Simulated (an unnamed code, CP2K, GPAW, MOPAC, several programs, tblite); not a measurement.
# What each method gives for SrHfN2 (ordering on rocksalt)

SrHfN2, ordered on the rocksalt lattice (R-3m) with 4 atoms a cell, relaxed with r2SCAN in the unnamed code, was computed with several methods. Space group R-3m (No. 166), trigonal; a = 3.341 Å, c = 17.711 Å in the conventional setting, 14.27 Å³ an atom. Sr is surrounded by 6 N at 2.63 Å; Hf is surrounded by 6 N at 2.26 Å; N is surrounded by 3 Hf at 2.26 Å and 3 Sr at 2.63 Å. All values are calculated for a non-magnetic cell, which may be hypothetical.

```cif
data_structure
_symmetry_space_group_name_H-M 'P 1'
_symmetry_Int_Tables_number 1
_cell_length_a 6.2109
_cell_length_b 6.2109
_cell_length_c 6.2109
_cell_angle_alpha 31.207
_cell_angle_beta 31.207
_cell_angle_gamma 31.207
_cell_volume 57.08
loop_
_atom_site_label
_atom_site_type_symbol
_atom_site_fract_x
_atom_site_fract_y
_atom_site_fract_z
_atom_site_occupancy
Sr1 Sr 0.00000 0.00000 0.00000 1
Hf1 Hf 0.50000 0.50000 0.50000 1
N1 N 0.23280 0.23280 0.23280 1
N2 N 0.76720 0.76720 0.76720 1
```

Gaps and times are for a single point on this cell; volume and bulk modulus come from each method's own relaxation or energy curve at fixed shape, which is too stiff where a cell has free coordinates or axes. Times are rough, from shared hosts (Arm Neoverse V2), and each method has its own mesh and cell size. A double dagger marks a value from a curve with shape and coordinates held. PM7 (MOPAC), GFN2-xTB (tblite) treat a cluster of cells at its zone centre, which samples few k points: where these miss a band edge, the gap comes out too large for that reason alone. Gaps from k meshes are read at a limited set of points (mesh, symmetry points, PBE's band edges), so each method's own least gap may be somewhat smaller. xTB and the PM methods were fitted mostly to molecules, and can miss a solid's gap by electronvolts. Minimal bases can be far off for gaps. GLLB-SC's gap includes the derivative discontinuity. d marks a direct gap, i an indirect one (no mark: not told apart), a dash a value that wasn't computed or didn't pass its checks.

| method | kind | gap (eV) | own volume (Å³/atom) | bulk modulus (GPa) | atoms computed | processor time |
| --- | --- | --- | --- | --- | --- | --- |
| light PBE (260 eV and a coarse mesh) | light plane-wave | 0.26 i | – | – | 4 | 1.3 s |
| PBE | semilocal | 0.29 i | 14.46 | 162‡ | 4 | 5.9 s |
| r2SCAN | semilocal | 0.63 i | 14.27 | 175‡ | 4 | 16 s |
| GFN2-xTB (tblite) | tight binding | 0.30 | – | – | 108 | – |
| PM7 (MOPAC) | semi-empirical | 4.97 | – | – | 108 | – |
| PBE/SZV (CP2K) | small basis | 0.52 i | 15.22‡ | 144‡ | 4 | – |
| PBE/DZVP (CP2K) | small basis | 0.38 i | 14.35‡ | 165‡ | 4 | – |
| GLLB-SC (GPAW) | model potential | 1.72 | – | – | 4 | – |
| PBE/single zeta (GPAW) | small basis | 0.14 i | – | – | 4 | – |

Against r2SCAN (0.63 eV) and with closed or daggered gaps left aside, the nearest gap at the points sampled is that of PBE/SZV (CP2K) (-0.11 eV) and the farthest that of PM7 (MOPAC) (+4.34 eV). r2SCAN is only a yardstick of convenience: semilocal gaps usually lie below measured ones, which GLLB-SC and hybrids aim to mend.

Volumes against r2SCAN's: PBE +1.4 %.

Runs without a result: GFN1-xTB (tblite) (single point), PM6 (MOPAC) (single point, out of time).

No spin-orbit coupling is included; it can move band edges with weight on the heavy atoms by tenths of an eV.
